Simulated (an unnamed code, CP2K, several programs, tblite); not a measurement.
Energy against volume for AgF built on the NiAs prototype, at fixed shape and fractional coordinates, computed by several methods (PBE and r2SCAN, where shown, with plane waves in the unnamed code); the cell shown is that of r2SCAN. With free coordinates or axes held, a curve is too stiff, and on another method's shape its minimum isn't the method's own volume. Space group P6_3/mmc (No. 194), hexagonal; a = 3.161 Å, c = 6.632 Å in the conventional setting, 14.35 Å³ an atom. Ag is surrounded by 6 F at 2.47 Å; F is surrounded by 6 Ag at 2.47 Å. No spin polarisation and no zero-point or thermal motion; the cell was built from a prototype and may be hypothetical. Energies count from each curve's lowest point; fits are third-order Birch-Murnaghan.

Space group P6_3/mmc (No. 194). a = 3.161 Å, b = 3.161 Å, c = 6.632 Å, α = 90.00°, β = 90.00°, γ = 120.00°
```
atom  site  symmetry       x       y       z
  Ag    2a      -3m.  0.0000  0.0000  0.0000
   F    2c      -6m2  0.3333  0.6667  0.2500
```

GFN2-xTB (tblite), on the shape of the cell shown, as a cluster of 128 atoms at the zone centre:
```
V (Å³/atom)  E (meV/atom)
     12.628        190.98
     13.489         91.45
     14.350         33.95
     15.211          5.95
     16.072          0.00
```
V₀ = 15.93 Å³ an atom and B₀ = 57 GPa. The lowest point lies at an end of the range, so the fit is barely bracketed.

r2SCAN, on the shape of its own relaxed cell:

| V (Å³/atom) | E (meV/atom) |
| --- | --- |
| 13.489 | 15.03 |
| 13.920 | 3.49 |
| 14.350 | 0.00 |
| 14.781 | 3.14 |
| 15.211 | 11.79 |

V₀ = 14.35 Å³ an atom and B₀ = 82 GPa.

light PBE (260 eV and a coarse mesh), on the shape of the cell shown:
```csv
V (Å³/atom),E (meV/atom)
13.202,87.13
13.776,90.04
14.350,35.18
14.924,1.40
15.498,22.02
16.072,0.00
```
The points scatter about the fit by more than 0.3 meV an atom, since at so low a cutoff the number of plane waves jumps with the volume, so no fit is quoted.

PBE/DZVP (CP2K), on the shape of the cell shown:

| V (Å³/atom) | E (meV/atom) |
| --- | --- |
| 12.628 | 139.75 |
| 13.489 | 55.56 |
| 14.350 | 13.28 |
| 15.211 | 0.00 |
| 16.072 | 7.10 |

V₀ = 15.29 Å³ an atom and B₀ = 64 GPa.

PBE/SZV (CP2K), on the shape of the cell shown:
```
V (Å³/atom)  E (meV/atom)
     12.628        221.87
     13.489        104.77
     14.350         37.79
     15.211          6.11
     16.072          0.00
```
V₀ = 15.89 Å³ an atom and B₀ = 66 GPa. The lowest point lies at an end of the range, so the fit is barely bracketed.

Wall time of the runs, where recorded: PBE single point in the unnamed code (6 runs, 4 atoms), 0.54 to 0.89 s each on 2 threads; r2SCAN single point in the unnamed code (5 runs, 4 atoms), 3.4 to 4.7 s each on 2 threads. They ran on Arm Neoverse V1. Each time covers all that its run computed. The hosts were shared with other jobs. The unnamed code was a development build.
